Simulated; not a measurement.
# BeSe: a single-point run

Wanted: a converged single-point run for BeSe, and a check of what comes out. The structure is shown as the input types it.

Program: an electronic-structure code. Level of theory: density functional or hybrid calculation with the settings of its input, plane waves (as first typed). These are calculated values, not measurements.

4 further runs of the same task are left out: 4 that didn't finish.

### Step 1. The system as given

The structure is cubic, space group F-43m (No. 216). The conventional cell has a = 5.162 Å, b = 5.162 Å, c = 5.162 Å, α = 90.00°, β = 90.00°, γ = 90.00°. Around Be (site symmetry -43m) lie 4 Se at 2.24 Å. Around Se (site symmetry -43m) lie 4 Be at 2.24 Å.

As a file:

```xyz
2
Lattice="0.0000 2.5810 2.5810 2.5810 0.0000 2.5810 2.5810 2.5810 0.0000" Properties=species:S:1:pos:R:3 pbc="T T T"
Be    0.0000    0.0000    0.0000
Se    1.2905    1.2905    1.2905
```

### Step 2. Running it

input.yaml

```yaml
crystal:
  lattice:
    - [0.0, 2.5810353763, 2.5810353763]
    - [2.5810353763, 0.0, 2.5810353763]
    - [2.5810353763, 2.5810353763, 0.0]
  atoms:
    - { symbol: Be, position: [0.0, 0.0, 0.0] }
    - { symbol: Se, position: [0.25, 0.25, 0.25] }
kpoints:
  mp_grid: { grid: [4, 4, 4] }
hamiltonian:
  xc: hse06
scf:
  occupations: { method: fixed }
  n_extra_bands: 4
  max_iter: 5
output:
  forces: true
  stress: true
  eigenvalues: true
```

On the command line:

```sh
> dft run input.yaml --threads 4 --pin off --max-ram 3686MiB --backend cpu --events-out ev --progress --plain --runs-dir out
```

What happens when this is run?

This run ends as converged, with warnings (stress exchange threshold loose, stress scf threshold loose). Its log warns: «output.stress: scf.convergence.dr2_threshold = 1e-7 eV (the SCF's general default) is looser than the 2e-10 eV advised for a printed stress (1e-10 eV for each atom of the ...»

In the input, scf.max_iter is 5. What could go wrong: too low a cap on iterations. It still converged here, which does not make the setting sound.

The test: delete scf.max_iter (the default then holds).

Run times: of two timed runs behind this (inputs of 2 atoms), the shorter needed 5.8 s of wall time and the longer 6.8 s, on 4 threads of Arm Neoverse N1. Among them: HSE06 single point, 5.8 s. The hosts were shared, and the program was a development build.
